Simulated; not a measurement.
## A trial form of ZnCd₂Te₃

These are results of an electronic-structure code, DFT PBE, scalar-relativistic, plane waves, PAW, not measurements. Cutoff 420 eV, Gaussian smearing, Γ-centred meshes. Cell and atoms relax first on a coarse mesh, the cell is then made exact in the group found at 0.06 to 0.08 Å, and last on a converged mesh; the steps can't lower the symmetry of their start. No spin polarisation.

The guess for ZnCd₂Te₃ was proposed by analogy with related compounds (Imm2, No. 44). Its size is a guess.

```
Zn Cd Te
1.0
    -2.24500    6.73500    3.17500
     2.24500   -6.73500    3.17500
     2.24500    6.73500   -3.17500
Zn Cd Te
1 2 3
Direct
  0.00000 0.00000 0.00000
  0.33333 0.00000 0.33333
  0.66667 0.00000 0.66667
  0.75000 0.25000 0.50000
  0.41667 0.25000 0.16667
  0.08333 0.25000 0.83333
```

The zero of energy is the elements' standard structures at the same level; no fitted shifts are applied.

Question: What does it relax into?

Answer: The symmetry stays Imm2 (No. 44). The volume per atom grows by 5.7 %, from 32.0 to 33.8 Å³. The shortest distance goes from 2.75 Å (Cd–Te and Zn–Te) to 2.68 Å (Zn–Te). Conventional cell: a = 4.564 Å, b = 13.725 Å, c = 6.481 Å. Zn is surrounded by 4 Te at 2.68–2.71 Å; Cd has 4 Te at 2.85–2.86 Å; around Te on a site of symmetry mm2 lie 2 Zn at 2.71 Å and 2 Cd at 2.86 Å; Te on a site of symmetry m is surrounded by 1 Zn at 2.68 Å and 3 Cd at 2.85–2.86 Å.

```
Zn Cd Te
1.0
    -2.28213    6.86248    3.24070
     2.28213   -6.86248    3.24070
     2.28213    6.86248   -3.24070
Zn Cd Te
1 2 3
Direct
  0.00034 0.00034 0.00000
  0.33701 0.00087 0.33614
  0.66473 0.00087 0.66386
  0.77373 0.27373 0.50000
  0.39684 0.23709 0.15974
  0.07735 0.23709 0.84026
```

Question: How does it come out in energy, and is it a metal?

Answer: The energy over the elements is −0.460 eV/atom. The gap on the 8×8×8 mesh of the 6-atom cell is 0.67 eV.

A negative formation energy is needed for stability but isn't enough: competing phases decide.

The last run used Gaussian smearing of 0.02 eV. Spin–orbit coupling, which can matter for Te, is left out. Kohn–Sham gaps at this level usually fall short of measured ones. The missing spin–orbit coupling can work the other way here. The reference form of Te is held partly by dispersion forces, which this level lacks. A later test with randomly moved atoms came back to the same energy, though modes that don't fit the test's cell weren't probed.

Run times: of two of the runs behind this (PBE cell relaxation; inputs of 6 atoms), the shorter needed 78 s of wall time and the longer 8.9 min, on one thread of Arm Neoverse V2. Launch command: `dft run input.yaml --threads 1 --pin off --max-ram 2560MiB --backend cpu --events-out ev --progress --plain --runs-dir out`. The hosts were shared, and the program was a development build.
